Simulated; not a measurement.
A series in volume per atom on PbS

Results calculated with an electronic-structure code, not measured. Density functional energy, stress (positive in compression), forces and moments (in spheres) of a cell at fixed atoms, energy at zero smearing over the elements' standard states in the same functional; plane waves with PAW datasets, Gamma-centred k mesh.

Cell of the first row (space group Fm-3m, No. 225):
```
cell vectors (Å)
   0.0000     2.8797     2.8797
   2.8797     0.0000     2.8797
   2.8797     2.8797     0.0000
atoms (fractions of the cell vectors)
Pb  0.50000  0.50000  0.50000
S   0.00000  0.00000  0.00000
```

Settings of every row: functional PBE; dispersion none; spin none; wave cutoff 420 eV; k mesh 10x10x10; occupations gaussian; smearing width 0.02 eV.

Limits: no spin-orbit coupling, which can matter with elements this heavy.

Limits of some rows: a crossing between the sampled k points may be missed (row 1, 2, 3, 4).

| row | volume per atom (Å³) | energy over elements (eV/atom) | pressure (GPa) |
| --- | --- | --- | --- |
| 1 | 23.88 | -0.4697 | 8.76 |
| 2 | 24.694 | -0.5074 | 6.07 |
| 3 | 25.508 | -0.532 | 3.7 |
| 4 | 26.322 | ? | ? |
| 5 | 27.95 | -0.5457 | -1.49 |
| 6 | 28.764 | -0.5349 | -2.73 |
| 7 | 29.85 | -0.5115 | -4.11 |

Question: what energy over elements and pressure should row 4 give?

Worked fit of energy over elements. Take u = (V_r/V)^(2/3) − 1 with V_r = 26.729 Å³ an atom, which is twice the finite (Eulerian) strain; such expansions in the strain, on which the Birch-Murnaghan equation of state is built, carry the rest volume and the bulk modulus. The shown rows have u = 0.07803, 0.05421, 0.03166, -0.02934, -0.04774, -0.07098. Least squares give energy over elements = −0.54869 + 0.199 × u + 10.297 × u² + 1.59 × u³ eV/atom; a parabola predicts inner rows, each left out in turn, worse (root mean square 0.00024 against 2.4e-05 eV/atom). All shown rows lie on it to the printed digit. Its lowest point lies at u = -0.0097, or V = 27.12 Å³ an atom, and the curvature there gives the bulk modulus at fixed shape and fractions, B = (4/9)(1 + u)² E″(u)/V = 52.8 GPa. The withheld row has u = 0.01028, so the fit gives −0.54869 + 0.199 × (0.01028) + 10.297 × (0.01028)² + 1.59 × (0.01028)³ = -0.5456 eV/atom.

The calculation gave -0.5456 eV/atom. The fit meets it to the printed digit.

Worked fit of pressure. Take u = (V_r/V)^(2/3) − 1 with V_r = 26.729 Å³ an atom, which is twice the finite (Eulerian) strain; such expansions in the strain, on which the Birch-Murnaghan equation of state is built, carry the rest volume and the bulk modulus. The shown rows have u = 0.07803, 0.05421, 0.03166, -0.02934, -0.04774, -0.07098. Least squares give pressure = 0.81 + 84.82 × u + 219.4 × u² GPa; a straight line predicts inner rows, each left out in turn, worse (root mean square 0.43 against 0.02 GPa). The rows lie off it by 0.00, 0.02, -0.02, 0.00, 0.01, 0.00. The pressure vanishes at u = -0.0098, or V = 27.13 Å³ an atom, and there the bulk modulus at fixed shape and fractions is B = −V dP/dV = (2/3)(1 + u) dP/du = 53.2 GPa. The withheld row has u = 0.01028, so the fit gives 0.81 + 84.82 × (0.01028) + 219.4 × (0.01028)² = 1.71 GPa.

The calculation gave 1.69 GPa. The fit lies 0.02 GPa (1.2 % of the value, 0.16 % of the column's range) above it; its largest miss of a shown row is 0.02 GPa.

Run times: 7 timed runs behind this (PBE single point; inputs of 2 atoms) took 1.3 to 1.9 s of wall time each (median 1.5 s), on one thread of Intel Xeon Platinum 8488C (Sapphire Rapids). Launch command: `dft run input.yaml --threads 1 --pin off --max-ram 2048MiB --backend cpu --events-out ev --progress --plain --runs-dir out`. The hosts were shared, so the times are rough. The program was a development build.
